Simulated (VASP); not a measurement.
Write the native input for VASP 6.6.1 that does the following.

```
Task                   : single point
Functional             : PBE
Potentials or basis    : VASP PAW PBE potentials, release 64 (Ga_d)
Cutoff                 : 520 eV
k mesh                 : 18 × 18 × 18
Occupations            : fermi-dirac, width 0.1 eV
Spin                   : no spin polarisation
Dipole correction      : no
Further INCAR settings : ALGO = Normal; EDIFF = 1e-06; NBANDS = 12
```

The structure of Ga lies in POSCAR:

```
Ga
1.0
   -1.5025361416      1.5025361416      1.5025361416
    1.5025361416     -1.5025361416      1.5025361416
    1.5025361416      1.5025361416     -1.5025361416
Ga
1
Direct
    0.0000000000      0.0000000000      0.0000000000
```

This isn't the form of Ga at room conditions, which is orthorhombic.

One way to write it, as run:

INCAR

```
  PREC = Accurate
  ENCUT = 520
  EDIFF = 1E-6
  ISMEAR = -1
  SIGMA = 0.1
  LREAL = False
  LASPH = True
  NELM = 100
  ALGO = Normal
  ISIF = 2
  LWAVE = False
  LCHARG = False
  GGA = PE
  NBANDS = 12
```

KPOINTS

```
Automatic mesh
0
Gamma
  18 18 18
```

Potentials or basis: VASP PAW PBE potentials, release 64 (Ga_d).

The run is started by

```bash
$ cat potpaw_PBE.64/Ga_d/POTCAR > POTCAR
$ mpirun -np 1 vasp_std > vasp.out
```

Results of the run:

```json
{"Pressure": "39.2 GPa", "Band gap on the k mesh": "none (metal or under the smearing width)"}
```

Caveat: the pressure on the cell as given is tens of GPa.

Wall time 24 s on 1 thread of AMD EPYC 7R43 64-Core Processor (Zen 3), with other jobs on the host, peak memory 0.11 GiB.
